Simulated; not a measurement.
# Relaxing CuNi₃

These are results of an electronic-structure code, DFT PBE, scalar-relativistic, plane waves, PAW, not measurements. Cutoff 420 eV, Γ-centred k mesh, Gaussian smearing, no spin polarisation in the final step.

CuNi₃ was placed on the ReO3 structure type (Pm-3m, No. 221), with Cu in place of Re, Ni in place of O, at a guessed volume.

```xyz
4
Lattice="3.6381 0.0000 0.0000 0.0000 3.6381 0.0000 0.0000 0.0000 3.6381" Properties=species:S:1:pos:R:3 pbc="T T T"
Cu    0.0000    0.0000    0.0000
Ni    1.8190    0.0000    0.0000
Ni    0.0000    1.8190    0.0000
Ni    0.0000    0.0000    1.8190
```

Cell and atoms relax at zero pressure; the relaxation can't lower the symmetry of the start. After a coarse first stage the cell is made exact in the group found at 0.06 Å.

Formation energies are uncorrected and refer to the elements' standard structures at the same level.

Problem. Describe the relaxed structure.

Solution. It keeps Pm-3m (No. 221). The result has the ReO3 structure. Conventional cell: a = 4.368 Å. Around Cu lie 6 Ni at 2.18 Å; around Ni lie 2 Cu at 2.18 Å.

Space group Pm-3m (No. 221). a = 4.368 Å, b = 4.368 Å, c = 4.368 Å, α = 90.00°, β = 90.00°, γ = 90.00°
```csv
atom,site,symmetry,x,y,z
Cu,1a,m-3m,0.0000,0.0000,0.0000
Ni,3d,4/mm.m,0.5000,0.0000,0.0000
```

Problem. What are its volume, energy, density and gap?

Solution. The volume per atom is 20.83 Å³. The density is 4.78 g/cm³. The energy over the elements is 1.69 eV/atom and the gap on the 10×10×10 mesh is 0 eV (a metal).

The final run used a 10×10×10 mesh on its 4-atom cell and 0.10 eV smearing. The k mesh leaves about 4 meV/atom of noise in metals. Symmetry constrained the relaxation, so the result can be a saddle point. The steps took roughly 80 core-seconds in all.

Cost: 3 runs of about 1.4 core-minutes in all, on Intel Xeon (Skylake/Cascade Lake) (shared hosts).